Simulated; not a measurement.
The elements of this relaxed trial crystal are hidden behind letters.

```
lattice vectors (Å)
  -3.9710    3.9710    2.5253
   3.9710   -3.9710    2.5253
   3.9710    3.9710   -2.5253
fractional positions
X 0.4517 0.8567 0.2284
X 0.1433 0.3717 0.5950
X 0.1217 0.0267 0.7284
X 0.6283 0.2233 0.7716
X 0.6067 0.8783 0.9050
X 0.7767 0.5483 0.4050
X 0.2983 0.3933 0.2716
X 0.9733 0.7017 0.0950
Z 0.7500 0.2500 0.5000
Z 0.0000 0.0000 0.0000
```

Method: DFT PBE, scalar-relativistic, plane waves, PAW. The final run on the 10-atom cell used 420 eV, a Γ-centred 6×6×6 mesh, 0.02 eV smearing and no spin polarisation.

```
Space group                               : I4_1/a (No. 88)
Conventional cell                         : a = 7.942 Å, c = 5.051 Å
Volume per atom                           : 15.93 Å³
Density                                   : 2.59 g/cm³
Formation energy                          : +0.100 eV/atom
Gap on the 6×6×6 mesh of the 10-atom cell : 0.83 eV
```

Energies are uncorrected and count from the elements' standard states at the same level.

Task: X is a p-block element of period 3 and Z is a p-block element of period 2. Which elements are they?

Result: X = Si, Z = C, so the formula is Si4C. Density times volume gives a mean mass of 2.59 × 15.93/1.6605 = 24.8 u per atom, and this set has 24.9 u. Si has 1 C at 1.93 Å and 3 Si at 2.34–2.42 Å; C is surrounded by 4 Si at 1.93 Å. Other sets within the hints have nearly the same mass, so mass alone doesn't settle it; this one was computed.

Kohn–Sham gaps at this level usually fall short of measured ones. A later test with randomly moved atoms came back to the same energy, though modes that don't fit the test's cell weren't probed.

Of two of the runs behind this (PBE cell relaxation; inputs of 10 atoms), the shorter took 42 s of wall time and the longer 52 s, on one thread of Intel Xeon at 2.7 GHz. Launch command: `dft run input.yaml --threads 1 --pin off --max-ram 2560MiB --backend cpu --events-out ev --progress --plain --runs-dir out`. The hosts were shared with other jobs. The program was a development build.
